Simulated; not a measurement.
Cu Kα1 powder pattern (kinematic, no thermal factors).
```
2θ (°)  relative intensity
 15.54                 100
 17.05                   3
 22.05                  22
 26.18                  45
 28.00                  56
 30.59                   7
 31.38                   3
 34.48                  12
 35.20                  27
 42.56                   6
 44.39                  11
 44.98                   9
 47.33                  20
 47.87                   2
 48.44                   5
 50.64                   4
 52.78                   6
 55.37                   1
 57.88                   3
 57.89                   2
 58.86                   5
 58.89                   3
 62.72                   2
 63.64                   2
 65.04                   3
 65.99                   2
 67.78                   1
 71.82                   2
 72.68                   5
 72.71                   1
 74.00                   4
 74.48                   8
 76.17                   2
 76.18                   4
 77.02                   2
 77.06                   2
 83.03                   1
 83.44                   3
 84.69                   2
 85.09                   1
 85.51                   1
 87.19                   1
 87.24                   1
 89.71                   6
```

The pattern is computed from a structure relaxed with DFT PBE, scalar-relativistic, plane waves, PAW. No spin polarisation. Its elements are Be, H.

Question: Give the structure.

Answer: BeH$_{2}$.
Space group I-4 (No. 82). a = 8.055 Å, b = 8.055 Å, c = 6.803 Å, α = 90.00°, β = 90.00°, γ = 90.00°
| atom | site | symmetry | x | y | z |
| --- | --- | --- | --- | --- | --- |
| Be | 8g | 1 | 0.1117 | 0.3111 | 0.6849 |
| Be | 8g | 1 | 0.1205 | 0.6603 | 0.1892 |
| H | 8g | 1 | 0.7098 | 0.9451 | 0.2492 |
| H | 8g | 1 | 0.1015 | 0.2903 | 0.4778 |
| H | 8g | 1 | 0.1717 | 0.1583 | 0.7636 |
| H | 8g | 1 | 0.1687 | 0.5553 | 0.3508 |

A pattern alone doesn't exclude other cells with like lines; this is the one computed.

The structure comes from a generated guess; another structure or a mixture of phases may lie lower.

Wall-clock times with 24 atoms in the input, where recorded: PBE cell relaxation, 1.7 min; PBE single point, 5.7 min. They ran on one thread of Arm Neoverse V2. Launch command: `dft run input.yaml --threads 1 --pin off --max-ram 2560MiB --backend cpu --events-out ev --progress --plain --runs-dir out`. This isn't a like-for-like benchmark. The hosts were shared, so the times are rough. The program was a development build.
